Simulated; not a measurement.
**What DFT gives for PbSeO3**

```yaml
crystal:
  lattice:
    - [4.61879, 0.00000, 0.00000]
    - [0.00000, 5.46770, 0.00000]
    - [-1.83647, 0.00000, 6.30476]
  atoms:
    - { symbol: Pb, position: [0.64580, 0.25000, 0.28060] }
    - { symbol: Pb, position: [0.35420, 0.75000, 0.71940] }
    - { symbol: Se, position: [0.08570, 0.75000, 0.17560] }
    - { symbol: Se, position: [0.91430, 0.25000, 0.82440] }
    - { symbol: O, position: [0.74080, 0.75000, 0.14090] }
    - { symbol: O, position: [0.25920, 0.25000, 0.85910] }
    - { symbol: O, position: [0.19960, 0.52700, 0.32690] }
    - { symbol: O, position: [0.80040, 0.02700, 0.67310] }
    - { symbol: O, position: [0.80040, 0.47300, 0.67310] }
    - { symbol: O, position: [0.19960, 0.97300, 0.32690] }
```

Level: r2SCAN, no spin polarisation; 500 eV; 6×5×4 Γ-centred mesh; fermi-dirac occupations (width 0.1 eV); the program, fixed geometry.

**Contacts.** Se–O at 1.54 Å: least valence density 2.08 e/Å³ and ELF 0.75 there, a shared, covalent-like contact. Pb–O at 2.64 Å: least valence density 0.21 e/Å³ and ELF 0.11 there, a closed-shell (ionic or weak) contact. These are pseudo-fields; inside the PAW spheres they differ from the all-electron ones.
**Band edges.** Within 0.7 eV of the edges, the states project mainly on O p (58 %) and Se p (17 %) below the gap and on Pb p (71 %) above it.
**Formation energy.** -0.84 eV an atom against the elements' usual phases (free molecules for gases, crystals otherwise, with no correction for O₂ or N₂), so it is bound against them; other compounds may still compete. Relaxing would lower it.
**Electronic structure.** The gap is 3.42 eV, direct at the points sampled. A semilocal functional usually gives too small a gap.
**Charges.** Bader charges in e: Pb +1.50, Se +2.31, O -1.27. In the mean Se gives up most and O takes most.
**Stress.** The pressure is 19.3 GPa (compression positive), so with the atoms held at these fractions the cell would first expand; the forces are large, so a full relaxation may end otherwise. The principal stresses 9.4, 22.7, 25.8 GPa differ, so its shape would change too.
**Forces.** The largest is on Se3 (and as large on other atoms): 9.32 eV/Å, components (5.90, 0.00, -7.22). It makes 121° with the line to a nearest neighbour, O5 at 1.54 Å.

Origin: a known structure type with other elements, at an estimated volume, so it need not be a known compound. Caveats: no spin-orbit coupling, which can shift this gap by tenths of an eV; atoms or cell far from equilibrium.

The run behind this (10 atoms in its input) took 2.7 min on one thread (processor not recorded). The program was a development build.
